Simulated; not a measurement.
# How far is this SbC from the hull?

Method: DFT PBE, scalar-relativistic, plane waves, PAW. Settings: cutoff 420 eV, Γ-centred meshes spaced at most about 0.3 Å⁻¹, and about 0.25 Å⁻¹ or finer for metals (2π included), Gaussian smearing. No spin polarisation.

Formation energies are uncorrected and refer to the elements' standard structures at the same level.

These are static total energies at zero pressure. No dispersion correction is applied, so the spacing and binding between layers, chains or molecules are poorly described. These runs have no spin–orbit coupling, which can matter for Sb. An odd number of electrons in the primitive cell allows no gap without spin; a larger cell or a magnetic state could open one. The reference form of C is held partly by dispersion forces, which this level lacks.

The only competitors are the elements: no database compound of this system was among the rivals.

The candidate was reached from: ZnAg type (Cmmm).

```
Sb C
1.0
     1.59671   -3.69091    0.00000
     1.59671    3.69091    0.00000
     0.00000    0.00000    3.19382
Sb C
1 1
Direct
  0.00000 0.00000 0.00000
  0.50000 0.50000 0.50000
```

Problem. Is it stable, and against what?

Solution. Not stable. Its formation energy is 1.864 eV/atom. The lowest competing mixture at this composition is this:

```json
{"phase": "Sb", "space group": "-", "source": "element", "share of atoms": "0.5000", "ΔE_f (eV/atom)": "-0.0015"}
{"phase": "C", "space group": "-", "source": "element", "share of atoms": "0.5000", "ΔE_f (eV/atom)": "-0.0002"}
```

The lowest database cells of Sb (-0.0015) and C (-0.0002) lie slightly below the reference, hence the non-zero entries.

The mixture lies at -0.001 eV/atom, and the candidate lies 1.86 eV/atom above it (1.87 eV/atom from unrounded values). The candidate matches no cell in the subsets of the Crystallography Open Database and the Materials Project at hand. The margin is far too high for a likely synthesis.
